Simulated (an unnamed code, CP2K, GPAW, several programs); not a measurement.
# AlGaN2: cheap methods against density-functional theory, part 2 of 2

Aim: run AlGaN2 through methods of unlike cost and see what each gets.

Several programs; a static lattice, no spin polarisation.

## (6) GLLB-SC (model potential, GPAW 26.7.0)

GLLB-SC adds a derivative discontinuity to the Kohn-Sham gap; it has no energy to relax with.

File run.py:

```python
import json
from ase import Atoms
from gpaw import GPAW, PW, FermiDirac

atoms = Atoms(['Al', 'Ga', 'N', 'N'],
              cell=[[1.567724, 0.905126, 5.120161], [-1.567724, 0.905126, 5.120161], [0.0, -1.810252, 5.120161]],
              scaled_positions=[[1.000258, 0.000258, 0.000258], [0.499797, 0.499797, 0.499797], [0.372343, 0.372343, 0.372343], [0.877602, 0.877602, 0.877602]],
              pbc=True)
calc = GPAW(mode=PW(400), xc='GLLBSC', kpts={'size': (6, 6, 6), 'gamma': True},
            occupations=FermiDirac(0.02), maxiter=100, legacy_gpaw=True, txt='gpaw.txt')
atoms.calc = calc
res = {'energy': atoms.get_potential_energy(force_consistent=True)}
res['electrons'] = calc.get_number_of_electrons()
res['k'] = calc.get_ibz_k_points().tolist()
res['levels'] = [calc.get_eigenvalues(kpt=i).tolist() for i in range(len(res['k']))]
points = [[0.0, 0.0, 0.0], [-0.5, -0.5, -0.5], [-0.5, -0.1875, -0.8125], [-0.1875, 0.1875, -0.5], [0.0, 0.0, -0.5], [0.0, 0.34375, -0.34375], [-0.34375, 0.0, -0.65625], [-0.5, 0.0, -0.5]]
bands = calc.fixed_density(kpts=points, symmetry='off', nbands=round(res['electrons']) // 2 + 6, convergence={'bands': -2}, txt='bands.txt')
res['points'] = [bands.get_eigenvalues(kpt=i).tolist() for i in range(len(points))]
homo, lumo = bands.get_homo_lumo()
potential = calc.hamiltonian.xc.response.calculate_discontinuity_potential(homo, lumo)
res['discontinuity'] = bands.hamiltonian.xc.response.calculate_discontinuity(potential)
json.dump(res, open('results.json', 'w'))
print('free energy (eV):', round(res['energy'], 5))
```

The run is started by

```sh
> python run.py
```

The program printed:

```text
___ ___ ___ _ _ _
 |   |   |_  | | | |
 | | | | | . | | | |
 |__ |  _|___|_____|  26.7.0
 |___|_|

OpenMP: False

Versions:

Paths:

Git-hashes:

OMP_NUM_THREADS: 1

Input parameters:
  kpts: {gamma: True,
         size: (6, 6, 6)}
  maxiter: 100
  mode: {ecut: 400.0,
         name: pw}
  occupations: {fixmagmom: False,
                name: fermi-dirac,
                width: 0.02}
  xc: GLLBSC

System changes: positions, numbers, cell, pbc, initial_charges, initial_magmoms

Initialize ...

species:
  Al:
    name:    Aluminium
    id:
    Z:       13.0
    valence: 3
    core:    10
    charge:  0.0  # [|e|]
    compensation charges:
      type: gauss
      rc: 0.34  # [Å]
      lmax: 2
    cutoffs:
      filter: 1.91  # [Å]
      core: 2.36  # [Å]
    projectors
    | kind |    occ | energy [eV] | rcut [Å] |
    |------|--------|-------------|----------|
    |   3s |  2.000 |      -7.950 |    1.085 |
    |   3p |  1.000 |      -3.225 |    1.085 |
    |    s |        |      19.261 |    1.085 |
    |    p |        |      23.986 |    1.085 |
    |    d |        |       0.000 |    1.085 |

    Using partial waves for Al as LCAO basis

  Ga:
    name:    Gallium
    id:
    Z:       31.0
    valence: 3
    core:    28
    charge:  0.0  # [|e|]
    compensation charges:
      type: gauss
      rc: 0.37  # [Å]
      lmax: 2
    cutoffs:
      filter: 2.06  # [Å]
      core: 4.02  # [Å]
    projectors
    | kind |    occ | energy [eV] | rcut [Å] |
    |------|--------|-------------|----------|
    |   4s |  2.000 |      -9.380 |    1.164 |
    |   4p |  1.000 |      -3.146 |    1.164 |
    |    s |        |      17.831 |    1.164 |
    |    p |        |      24.065 |    1.164 |
    |    d |        |       0.000 |    1.164 |

    Using partial waves for Ga as LCAO basis

  N:
    name:    Nitrogen
    id:
    Z:       7.0
    valence: 5
    core:    2
    charge:  0.0  # [|e|]
    compensation charges:
      type: gauss
      rc: 0.18  # [Å]
      lmax: 2
    cutoffs:
      filter: 1.11  # [Å]
      core: 0.96  # [Å]
    projectors
    | kind |    occ | energy [eV] | rcut [Å] |
    |------|--------|-------------|----------|
    |   2s |  2.000 |     -22.351 |    0.603 |
    |   2p |  3.000 |     -10.227 |    0.529 |
    |    s |        |       4.860 |    0.603 |
    |    p |        |      16.985 |    0.529 |
    |    d |        |       0.000 |    0.577 |

    Using partial waves for N as LCAO basis

Reference energy: -62384.850361  # eV

Spin-paired calculation

Convergence criteria:
 Maximum [total energy] change in last 3 cyles: 0.0005 eV / valence electron
 Maximum integral of absolute [dens]ity change: 0.0001 electrons / valence electron
 Maximum integral of absolute [eigenst]ate change: 4e-08 eV^2 / valence electron
 Maximum number of scf [iter]ations: 100
 (Square brackets indicate name in SCF output, whereas a 'c' in
 the SCF output indicates the quantity has converged.)

Symmetries present (total): 2

  ( 1  0  0)  ( 0  1  0)
  ( 0  1  0)  ( 1  0  0)
  ( 0  0  1)  ( 0  0  1)

216 k-points: 6 x 6 x 6 Monkhorst-Pack grid + [1/12,1/12,1/12]
68 k-points in the irreducible part of the Brillouin zone
       k-points in crystal coordinates                weights
   0:     0.00000000    0.00000000    0.00000000          1/216
   1:     0.00000000    0.00000000    0.16666667          2/216
   2:     0.00000000    0.00000000    0.33333333          2/216
   3:     0.00000000    0.00000000    0.50000000          1/216
   4:     0.16666667   -0.16666667    0.00000000          2/216
   5:     0.16666667   -0.16666667    0.16666667          4/216
   6:     0.16666667   -0.16666667    0.33333333          4/216
   7:     0.16666667   -0.16666667    0.50000000          2/216
   8:     0.16666667    0.00000000   -0.33333333          4/216
   9:     0.16666667    0.00000000   -0.16666667          4/216
          ...
  67:     0.50000000    0.50000000    0.50000000          1/216

Wave functions: Plane wave expansion
  Cutoff energy: 400.000 eV
  Number of coefficients (min, max): 776, 803
  Pulay-stress correction: 0.000000 eV/Ang^3 (de/decut=0.000000)
  Using FFTW library
  ScaLapack parameters: grid=1x1, blocksize=None
  Wavefunction extrapolation:
    Improved wavefunction reuse through dual PAW basis

Occupation numbers: Fermi-Dirac:
  width: 0.0200  # eV

Eigensolver
   Davidson(niter=2)

Densities:
  Coarse grid: 27*27*27 grid
  Fine grid: 54*54*54 grid
  Total Charge: 0.000000

Density mixing:
  Method: separate
  Backend: msr1
  Linear mixing parameter: 0.05
  old densities: 10
  Width of damping distribution: 1.1
  Damping of long wavelength oscillations: 20

Hamiltonian:
  XC and Coulomb potentials evaluated on a 54*54*54 grid
  Using the GLLBSC Exchange-Correlation functional
  External potential:
    NoExternalPotential

XC parameters: GLLBSC functional being used consists of
  -----------------------------------------------------------------------
  | Weight | Module     | Description                                   |
  -----------------------------------------------------------------------
  |  1.000 | SCREENING  | GGA_X_PBE_SOL with 2 nearest neighbor stencil |
  |  1.000 | RESPONSE   | eps=0.0500 eV                                 |
  |  1.000 | XC         | GGA_C_PBE_SOL with 2 nearest neighbor stencil |
  -----------------------------------------------------------------------

Total number of cores used: 1

Number of atoms: 4
Number of atomic orbitals: 16
Number of bands in calculation: 14
Number of valence electrons: 16
Bands to converge: occupied

... initialized

Initializing position-dependent things.

Density initialized from atomic densities
Creating initial wave functions:
  14 bands from LCAO basis set

       N

       Ga

       N    Al

Atomic positions and initial magnetic moments

Positions:
   0 Al     1.567724    0.905126    5.124124    ( 0.0000,  0.0000,  0.0000)
   1 Ga     0.000000   -0.000000    7.677123    ( 0.0000,  0.0000,  0.0000)
   2 N     -0.000000   -0.000000    5.719368    ( 0.0000,  0.0000,  0.0000)
   3 N      0.000000    0.000000   13.480391    ( 0.0000,  0.0000,  0.0000)

Unit cell:
           periodic     x           y           z      points  spacing
  1. axis:    yes    1.567724    0.905126    5.120161    27     0.0990
  2. axis:    yes   -1.567724    0.905126    5.120161    27     0.0990
  3. axis:    yes    0.000000   -1.810252    5.120161    27     0.0990

  Lengths:   5.430751   5.430751   5.430751
  Angles:   33.557338  33.557338  33.557334

Effective grid spacing dv^(1/3) = 0.1303

iter:   1   -30.266811
iter:   2   -29.609977   -1.49  -0.52
iter:   3   -23.732907   -0.14  -0.55
iter:   4   -24.062157   -1.79  -1.19
iter:   5   -24.303332   -1.46  -1.35
iter:   6   -23.864842   -1.97  -1.37
iter:   7   -23.817769   -2.74  -2.09
iter:   8   -23.852722   -3.82  -2.55
iter:   9   -23.843857   -4.20  -2.70
iter:  10   -23.842987   -4.64  -3.31
iter:  11   -23.844496c  -5.48  -3.31
iter:  12   -23.846313c  -6.00  -3.63
iter:  13   -23.846230c  -6.62  -4.03c
iter:  14   -23.846282c  -7.46c -4.52c

Converged after 14 iterations.

Dipole moment: (0.000000, -0.000002, 16.049699) |e|*Ang

Energy contributions relative to reference atoms: (reference = -62384.850361)

Kinetic:        +38.356001
Potential:      -26.795682
External:        +0.000000
XC:             -35.439971
Entropy (-ST):   -0.000000
Local:           +0.033370
SIC:             +0.000000
--------------------------
Free energy:    -23.846282
Extrapolated:   -23.846282

GLLBSC response reference energy: 4.61388 eV (from HOMO)

Showing only first 2 kpts
 Kpt  Band  Eigenvalues  Occupancy
  0     6      4.60861    2.00000
  0     7      4.60863    2.00000
  0     8      7.51035    0.00000
  0     9     11.18024    0.00000

  1     6      4.26729    2.00000
  1     7      4.29689    2.00000
  1     8      9.11984    0.00000
  1     9     12.30868    0.00000

Fermi level: 5.83684

Gap: 2.896 eV
Transition (v -> c):
  (s=0, k=17, n=7, [0.17, 0.17, 0.17]) -> (s=0, k=0, n=8, [0.00, 0.00, 0.00])
Direct/indirect transitions are different
Direct gap: 2.902 eV
Transition at: (s=0, k=0, n=7, [0.00, 0.00, 0.00])

free energy (eV): -23.84628
```

Kohn-Sham gap 2.90 eV; with the derivative discontinuity of 1.16 eV the gap is 4.06 eV.

## (7) PBE (plane waves, the unnamed code)

File input.yaml:

```yaml
crystal:
  lattice:
    - [1.5677238913, 0.9051258106, 5.1201613603]
    - [-1.5677238913, 0.9051258106, 5.1201613603]
    - [0.0, -1.8102516213, 5.1201613603]
  atoms:
    - { symbol: Al, position: [1.0002576466, 0.0002576466, 0.0002576466] }
    - { symbol: Ga, position: [0.4997971947, 0.4997971947, 0.4997971947] }
    - { symbol: "N", position: [0.37234282, 0.37234282, 0.37234282] }
    - { symbol: "N", position: [0.8776023387, 0.8776023387, 0.8776023387] }
kpoints:
  mp_grid: { grid: [10, 10, 10] }
  band_path:
    path:
      - [0.0, 0.0, 0.0]
      - [-0.5, -0.5, -0.5]
      - [-0.5, -0.1875000279, -0.8124999721]
      - [-0.1875000279, 0.1875000279, -0.5]
      - [0.0, 0.0, -0.5]
      - [0.0, 0.3437500139, -0.3437500139]
      - [-0.3437500139, 0.0, -0.6562499861]
      - [-0.5, 0.0, -0.5]
    npoints: 1
hamiltonian:
  xc: pbe
scf:
  occupations: { method: fixed }
  n_extra_bands: 5
output:
  forces: true
  stress: true
  eigenvalues: true
```

The run is started by

```sh
> dft run input.yaml --threads 2 --pin off --max-ram 2764MiB --backend cpu --events-out ev --progress --plain --runs-dir out
```

The program printed, cut to the lines that bear on the results:

```text
Warning: RAYON_NUM_THREADS=2 ignored (pool sized by the plan → 2); use --threads N
[...]
scf.n_extra_bands = 5 over 13 filled bands (N_el = 26.0): the run solves 18 bands
[...]
[... 5 set-up lines as earlier in the session ...]
[...]
Crystal: 4 atoms, lattice volume = 43.593 Å³
Basis set: ecut = 420 eV, 845 PW (Γ), FFT grids on a1−a3, a2−a3, a3, exchange–correlation on 48×48×80 points (8 copies of the dense FFT grid, shifted against one another)
Bands: 18, of which v1, the nominal top of the filled ones, is band 13 counted from 1 (12 counted from 0)
Symmetry: 6 space group operations
[...]
NSCF: frozen V_eff on 8 k-points
SCF converged after 6 iterations
Free energy (F): -5092.074658 eV
[...]
E sigma→0 (E₀):  -5092.074658 eV
Fermi energy:    8.560314 eV
[...]
--- Forces (eV/Å), atoms counted from 1 ---
  atom   1  Al    -0.00000000    -0.00000000     0.01170279
  atom   2  Ga    -0.00000000     0.00000000    -0.01449844
  atom   3  N      0.00000000     0.00000000    -0.07617568
  atom   4  N      0.00000000    -0.00000000     0.07891606
[...]
--- Stress (GPa, compression-positive) ---
        5.458710       0.000000       0.000000
        0.000000       5.458710       0.000000
        0.000000       0.000000       5.405222
  P = ⅓ Tr σ = 5.4409 GPa (54.409 kbar)
--- Band table (eV; the first three rows and the last of 116) ---
  k-point 0: bands = ["-7.0929", "-5.8362", "-4.6415", "-4.6415", "-4.3668", "-4.3668", "-3.6479", "1.9420", "7.5464", "7.5464", "8.3932", "8.5603", "8.5603", "11.2729", "14.5406", "17.6487", "19.0921", "19.0921"]
[...]
```

Run time: 4.6 s. Hardware: 2 threads of Arm Neoverse V2, shared host; peak memory 0.38 GiB.

Gap 2.71 eV; pressure 5.4 GPa.

An earlier relaxation at this level, not shown, gives 11.21 Å³ an atom.

Further single points at scaled volumes (its own cell, shape and fractional coordinates held; logs not shown):

| volume (Å³/atom) | energy (meV/atom, from the lowest) |
| --- | --- |
| 10.54 | 25.6 |
| 10.87 | 6.1 |
| 11.21 | 0.0 |
| 11.54 | 5.5 |
| 11.88 | 20.9 |

A third-order Birch-Murnaghan fit gives V₀ = 11.21 Å³ an atom and B₀ = 183 GPa, with shape and fractional coordinates held.

## (8) r2SCAN (plane waves, the unnamed code)

input.yaml: that of step 7 with these lines changed.

```diff
@@ -24,3 +24,3 @@
 hamiltonian:
-  xc: pbe
+  xc: r2scan
 scf:
```

The run is started by

```sh
> dft run input.yaml --threads 2 --pin off --max-ram 2764MiB --backend cpu --events-out ev --progress --plain --runs-dir out
```

The program printed, cut to the lines that bear on the results:

```text
Warning: RAYON_NUM_THREADS=2 ignored (pool sized by the plan → 2); use --threads N
[...]
scf.n_extra_bands = 5 over 13 filled bands (N_el = 26.0): the run solves 18 bands
[...]
[... 1 set-up line as earlier in the session ...]
Pseudopotential: Al, paw, valence charge 3, recommended cutoff 500 eV (meta_gga), Al.paw
Pseudopotential: Ga, paw, valence charge 13, recommended cutoff 500 eV (meta_gga), Ga.paw
Pseudopotential: N, paw, valence charge 5, recommended cutoff 500 eV (meta_gga), N.paw
Functional definition: r2SCAN
[...]
Crystal: 4 atoms, lattice volume = 43.593 Å³
Basis set: ecut = 500 eV, 1105 PW (Γ), FFT grids on a1−a3, a2−a3, a3, exchange–correlation on 96×96×160 points (64 copies of the dense FFT grid, shifted against one another)
Bands: 18, of which v1, the nominal top of the filled ones, is band 13 counted from 1 (12 counted from 0)
[... 1 set-up line as earlier in the session ...]
[...]
NSCF: frozen V_eff on 8 k-points
SCF converged after 8 iterations
Free energy (F): -5104.793896 eV
[...]
E sigma→0 (E₀):  -5104.793896 eV
Fermi energy:    8.302623 eV
[...]
--- Forces (eV/Å), atoms counted from 1 ---
  atom   1  Al    -0.00000000    -0.00000000     0.00062211
  atom   2  Ga    -0.00000000     0.00000000    -0.00124688
  atom   3  N      0.00000000    -0.00000000     0.00010270
  atom   4  N      0.00000000    -0.00000000     0.00042953
[...]
--- Stress (GPa, compression-positive) ---
        0.001601       0.000000       0.000000
        0.000000       0.001601       0.000000
        0.000000       0.000000      -0.010005
  P = ⅓ Tr σ = -0.0023 GPa (-0.023 kbar)
--- Band table (eV; the first three rows and the last of 116) ---
  k-point 0: bands = ["-8.1496", "-6.8082", "-5.2854", "-5.2854", "-4.9889", "-4.9889", "-4.4139", "1.5821", "7.2363", "7.2363", "8.1232", "8.3026", "8.3026", "11.5165", "14.9579", "18.2004", "19.5229", "19.5229"]
[...]
```

Wall time 10 s (2 threads of Arm Neoverse V2, shared host); peak memory 0.51 GiB.

Gap 3.21 eV; pressure 0.0 GPa.

An earlier relaxation at this level, not shown, gives 10.90 Å³ an atom.

Further single points at scaled volumes (its own cell, shape and fractional coordinates held; logs not shown):

| volume (Å³/atom) | energy (meV/atom, from the lowest) |
| --- | --- |
| 10.24 | 27.7 |
| 10.57 | 6.6 |
| 10.90 | 0.0 |
| 11.23 | 5.9 |
| 11.55 | 22.6 |

A third-order Birch-Murnaghan fit gives V₀ = 10.90 Å³ an atom and B₀ = 204 GPa, with shape and fractional coordinates held.

## (9) All methods side by side

Gap and time are those of the single point on the reference cell; the volume comes from each method's relaxation, or else from its energy curve; the modulus is at fixed shape. Times are rough (shared host). GLLB-SC's gap includes its derivative discontinuity.

| method | kind | gap (eV) | volume (Å³/atom) | B₀ (GPa) | atoms computed | CPU time |
| --- | --- | --- | --- | --- | --- | --- |
| PBE/DZVP | small basis | 2.75 | 11.31 | 174 | 4 | – |
| PBE/single-zeta | small basis | 2.32 | – | – | 4 | – |
| PBE/SZV | small basis | 2.90 | 11.82 | 162 | 4 | – |
| coarse PBE | low cutoff and mesh | 2.41 | – | – | 4 | 1.2 s |
| GLLB-SC | model potential | 4.06 | – | – | 4 | – |
| PBE | plane waves | 2.71 | 11.21 | 183 | 4 | 9.1 s |
| r2SCAN | plane waves | 3.21 | 10.90 | 204 | 4 | 20 s |

## (10) Summary of results

This closing draws on all 2 parts.

| quantity | value |
| --- | --- |
| r2SCAN | gap 3.21 eV, 10.90 Å³/atom, B₀ 204 GPa |
| gap: nearest and farthest of the other methods | PBE/SZV (-0.31 eV), PBE/single-zeta (-0.89 eV) |
| volume: nearest and farthest of the other methods | PBE/DZVP (+3.8 %), PBE/SZV (+8.4 %) |
| bulk modulus: nearest and farthest of the other methods | PBE/DZVP (-14 %), PBE/SZV (-21 %) |

**Reading.** Among the 5 methods compared for the gap (full PBE left aside), PBE/SZV is nearest to r2SCAN and PBE/single-zeta farthest. For the volume, of the 2 methods compared (full PBE left aside), PBE/DZVP comes nearest to r2SCAN and PBE/SZV is farthest. Among the 2 methods compared for the bulk modulus (full PBE left aside), PBE/DZVP is nearest to r2SCAN and PBE/SZV farthest. A minimal basis or a coarse cutoff and mesh shifts results by its own error, so closeness to r2SCAN can be chance. GLLB-SC is compared with its derivative discontinuity added. No volume is given for PBE/single-zeta, coarse PBE, which can hide a larger miss. r2SCAN is a yardstick, not the truth: it usually gives gaps below the measured ones.
